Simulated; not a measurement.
The elements of this relaxed trial crystal are hidden behind letters.

```
lattice vectors (Å)
   3.6229   -2.0549    0.0000
   3.6229    2.0549    0.0000
  -1.1049    0.0000    9.6897
fractional positions
X 0.9992 0.5948 0.6633
X 0.4052 0.0008 0.3367
Z 0.6916 0.3084 0.0000
Q 0.9590 0.5395 0.1814
Q 0.4845 0.5155 0.5000
Q 0.4605 0.0410 0.8186
```

All numbers below come from an electronic-structure code, DFT PBE, scalar-relativistic, plane waves, PAW. Settings of the last relaxation (6-atom cell): 420 eV, 8×8×4 k points, Gaussian smearing of 0.02 eV, no spin polarisation.

| Item | Value |
| --- | --- |
| Space group | C2 (No. 5) |
| Conventional cell | a = 7.246 Å, b = 4.110 Å, c = 9.752 Å, β = 96.5° |
| Volume per atom | 24.05 Å³ |
| Density | 6.00 g/cm³ |
| Formation energy | −0.419 eV/atom |
| Gap on the 8×8×4 mesh of the 6-atom cell | 1.04 eV |

Energies are uncorrected and count from the elements' standard states at the same level.

**Question.** X is a d-block element of period 5, Z is a d-block element of period 6 and Q is a p-block element of period 3. Which elements are they?

**Answer.** X = Cd, Z = Hg, Q = S, so the formula is Cd2HgS3. Density times volume gives a mean mass of 6.00 × 24.05/1.6605 = 86.9 u per atom, and this set has 86.9 u. Cd is surrounded by 4 S at 2.56–2.68 Å; Hg has 2 S at 2.38 Å; S on a site of symmetry 1 is surrounded by 1 Hg at 2.38 Å and 2 Cd at 2.57–2.62 Å; 1 more site not described. Other sets within the hints have nearly the same mass, so mass alone doesn't settle it; this one was computed.

Spin–orbit coupling, which can matter for Hg, is left out. Kohn–Sham gaps at this level usually fall short of measured ones. The missing spin–orbit coupling can work the other way here. Symmetry constrained the relaxation, so the result can be a saddle point. Another cell of Cd2HgS3 relaxed alike, in P3m1, lies 70 meV/atom lower, so this cell isn't the stable form at this level.

Wall time of the runs, where recorded: PBE single point (6 atoms), 24 s; PBE cell relaxation (3 runs, 6 to 12 atoms), 4.8 to 14 min each. They ran on one thread of Intel Xeon at 2.5 GHz (Skylake/Cascade Lake). Launch command: `dft run input.yaml --threads 1 --pin off --max-ram 2560MiB --backend cpu --events-out ev --progress --plain --runs-dir out`. This isn't a like-for-like benchmark. The hosts were shared, so the times are rough. The program was a development build.
